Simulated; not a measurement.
## Two states of Ba$_{2}$FeOsO$_{6}$

```xyz
10
Lattice="0.0000 3.9579 3.9579 3.9579 0.0000 3.9579 3.9579 3.9579 0.0000" Properties=species:S:1:pos:R:3 pbc="T T T"
Ba    1.9790    1.9790    1.9790
Ba    5.9369    5.9369    5.9369
Fe    0.0000    0.0000    0.0000
Os    3.9579    3.9579    3.9579
O     2.0949    3.9579    3.9579
O     3.9579    2.0949    3.9579
O     5.8209    3.9579    3.9579
O     3.9579    5.8209    3.9579
O     3.9579    3.9579    2.0949
O     3.9579    3.9579    5.8209
```

Single point with PBE. Cutoff 420 eV, PAW datasets, 5×5×5 Γ-centred k mesh, fermi-dirac filling (width 0.0865 eV).

State A: Fe3 up, Os4 down (collinear spin). State B: no moments (no spin polarisation).

Q: Which state is lower, and how do they differ?

A: State A is lower by 148.3 meV an atom at zero smearing; in free energy at this smearing B lies +139.6 meV an atom from A.

| state | free energy (meV/atom) | largest moment in a small sphere (μB) | net moment (μB/cell) | gap on mesh (eV) | pressure (GPa) | largest force (eV/Å) |
| --- | --- | --- | --- | --- | --- | --- |
| A | 0.0 | 3.45 | 2.26 | metal | 18.9 | 2.73 |
| B | 139.6 | 0.00 | 0.00 | metal | 13.4 | 3.09 |

Origin: a known structure type with other elements, at an estimated volume, so it need not be a known compound. Caveats: semilocal functionals often miss the gap of such magnets; atoms or cell far from equilibrium; correlation that this level lacks may open a gap in such a compound.

Of two timed runs behind this (inputs of 10 atoms), the shorter took 39 s of wall time and the longer 52 s, on 2 threads (processor not recorded). The program was a development build.
